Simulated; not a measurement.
# Mg started at a second open point in bixbyite In2O3, 81 atoms, charge 0 (first site at 0.500, 0.500, 0.500 in fractions of the cell)

All numbers come from an electronic-structure code (PAW, plane waves, no spin–orbit coupling) at the single k point (¼, ¼, ¼) without its symmetry partners. The atoms were relaxed with PBEsol in a fixed cell; other functionals are single points on those atoms unless said otherwise. The valence top and gap of the host come from its small cell on a dense mesh, with the band extrema sought between the mesh points, lined up by the mean potential, PBEsol gap 1.04 eV, r²SCAN gap 1.65 eV.

Relaxed structure:

```
CELL_PARAMETERS angstrom
10.16144 0.00000 0.00000
0.00000 10.16144 0.00000
0.00000 0.00000 10.16144
ATOMIC_POSITIONS crystal
In 0.24722 0.24734 0.24731
In 0.46494 0.99813 0.24538
In 0.03579 0.99989 0.75210
In 0.24530 0.46506 0.99809
In 0.75202 0.03592 0.99986
In 0.99800 0.24541 0.46503
In 0.99977 0.75213 0.03588
In 0.03186 0.49788 0.24648
In 0.24638 0.03198 0.49784
In 0.49776 0.24652 0.03196
In 0.52909 0.50270 0.23108
In 0.75463 0.53510 0.00200
In 0.24791 0.96425 0.00024
In 0.50257 0.23109 0.52916
In 0.53499 0.00204 0.75472
In 0.96413 0.00028 0.24800
In 0.74540 0.25101 0.24881
In 0.76894 0.47097 0.49744
In 0.23097 0.52919 0.50266
In 0.00191 0.75474 0.53507
In 0.00016 0.24803 0.96422
In 0.24873 0.74550 0.25096
In 0.49736 0.76907 0.47093
In 0.25089 0.24885 0.74548
In 0.47085 0.49747 0.76902
In 0.75271 0.75282 0.75279
In 0.25453 0.74916 0.75128
In 0.74904 0.75133 0.25462
In 0.75120 0.25466 0.74913
In 0.96806 0.50229 0.75362
In 0.75354 0.96818 0.50226
In 0.50217 0.75365 0.96814
O 0.38755 0.14840 0.37806
O 0.59589 0.35665 0.38340
O 0.11053 0.15341 0.61655
O 0.37798 0.38768 0.14838
O 0.38330 0.59601 0.35661
O 0.61647 0.11065 0.15338
O 0.14828 0.37809 0.38764
O 0.35652 0.38342 0.59597
O 0.15329 0.61658 0.11061
O 0.10771 0.34439 0.11589
O 0.11579 0.10783 0.34436
O 0.34427 0.11592 0.10780
O 0.61181 0.65848 0.12099
O 0.38834 0.84156 0.12001
O 0.84376 0.88227 0.11136
O 0.65315 0.38202 0.10629
O 0.88215 0.11139 0.84385
O 0.65836 0.12102 0.61190
O 0.84143 0.12005 0.38843
O 0.38189 0.10631 0.65324
O 0.89373 0.34690 0.61812
O 0.88866 0.15629 0.11787
O 0.87902 0.38823 0.34165
O 0.88000 0.61171 0.15858
O 0.11127 0.84388 0.88223
O 0.12090 0.61193 0.65844
O 0.11993 0.38845 0.84153
O 0.10620 0.65327 0.38198
O 0.61803 0.89385 0.34686
O 0.11778 0.88877 0.15625
O 0.34157 0.87914 0.38820
O 0.15848 0.88011 0.61167
O 0.34677 0.61815 0.89380
O 0.38812 0.34169 0.87911
O 0.61159 0.15861 0.88009
O 0.15617 0.11790 0.88875
O 0.89221 0.65577 0.88421
O 0.88413 0.89233 0.65575
O 0.65566 0.88425 0.89230
O 0.61237 0.85176 0.62204
O 0.40404 0.64351 0.61670
O 0.88940 0.84676 0.38355
O 0.62195 0.61249 0.85173
O 0.61662 0.40415 0.64350
O 0.38346 0.88952 0.84672
O 0.85164 0.62207 0.61245
O 0.64340 0.61674 0.40412
O 0.84664 0.38357 0.88949
Mg 0.49996 0.50008 0.50005
```

Chemical potentials μ are those of reference phases of the elements at zero temperature by the same functional (the usual solids, diamond for C, grey Sn, and the molecules H2, N2, O2, F2, Cl2, Br2 and S8).

| functional | E(defect) − E(host) − Σ nμ + q·E_VBM (eV) | monopole (eV) | alignment (eV) | formation energy at E_F = VBM (eV) | moment (μB) | wall time, shared host |
| --- | --- | --- | --- | --- | --- | --- |
| PBEsol | -0.27 | 0.00 | 0.00 | -0.27 | 0 (no spin) | 4.4 s on NVIDIA GB200 (relaxation) |

Estimate the formation energy and moment that r²SCAN gives on these atoms.

0.31 eV at E_F = VBM, moment 0 (no spin).

r²SCAN one-electron levels near the gap (the ten most localised at most), from the host's valence top:

```csv
level (eV),spin,filling,atoms sharing it,element of the atom with most weight
-0.13,both,2.00,47.8,spread
-0.13,both,2.00,47.8,spread
-0.09,both,2.00,43.0,spread
-0.06,both,2.00,47.2,spread
-0.06,both,2.00,47.2,spread
-0.05,both,2.00,41.1,spread
-0.01,both,2.00,38.5,spread
-0.01,both,2.00,38.5,spread
0.06,both,2.00,26.1,spread
0.06,both,2.00,26.1,spread
```

All elements are taken at their own reference at once; growth conditions shift these energies, within the limits that competing phases set.

One k point and a cell of this size can leave errors of several tenths of an eV in such numbers.
